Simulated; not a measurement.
CaMgF₄ (fluorite sites, R-3m): zone-centre phonons and dielectric response

Perturbation theory with PBEsol in a PAW code on the PBEsol cell, ground state and force constants on a 6×6×6 mesh. (Calculated; spin-unpolarised; the phase may be known or hypothetical.)

The symmetry is R-3m (No. 166, trigonal); conventional cell a = 3.707 Å, c = 17.613 Å, 11.65 Å³ an atom. Mg has 8 F at 2.08–2.23 Å; F has 1 Mg at 2.08 Å and 3 Ca at 2.31 Å; F has 3 Mg at 2.23 Å and 1 Ca at 2.31 Å; Ca has 8 F at 2.31 Å.

```
Mg F Ca
1.0
     1.85374    1.07026    5.87113
    -1.85374    1.07026    5.87113
     0.00000   -2.14051    5.87113
Mg F Ca
1 4 1
Direct
  0.00000 0.00000 0.00000
  0.11810 0.11810 0.11810
  0.36861 0.36861 0.36861
  0.63139 0.63139 0.63139
  0.88190 0.88190 0.88190
  0.50000 0.50000 0.50000
```

Optical modes without the longitudinal term:
```csv
ω (cm⁻¹),degeneracy,"IR intensity, summed over the level ((D/Å)²/amu)"
115,2,11.04
190,2,7.49
273,1,8.60
289,2,0.00
309,1,4.81
319,2,8.94
349,1,0.00
351,2,0.00
353,1,0.00
394,1,0.69
```

The zone-centre optical frequencies run from 115 to 394 cm⁻¹, none imaginary (the rest of the zone wasn't tested). With the long-range field the highest mode reaches 526 cm⁻¹. Of the real levels 6 are infrared active, the strongest at 115 cm⁻¹.

ε∞: 2.27 along x and y, 2.29 along z. With the ions relaxed, ε⁰ is 19.6 along x and y, 7.5 along z. Born charges, averaged over directions: Mg +2.16, F -1.15 to -1.11, Ca +2.36 e. The program notes that the ground state's band table doesn't vouch for all the bands that the response reads.

For comparison, on the r2SCAN cell the mean ε∞ is 2.15 with r2SCAN (ground state on 6×6×6; least gap 7.33 eV).

Cost: 7 timed runs behind this took 4.2 to 65 s of wall time each (median 18 s), on 2 threads of AMD EPYC 7R13 (Zen 3), plus one NVIDIA H100 GPU for 2 of the runs. For example: PBE band structure (6 atoms), 4.2 s on 2 threads; PBEsol relaxation (6 atoms), 18 s on 2 threads; PBE relaxation (6 atoms), 18 s on 2 threads; PBEsol phonon run, 65 s on one NVIDIA H100 GPU, with 2 threads. Each time covers all that its run computed. The hosts were shared with other jobs. The program was a development build.
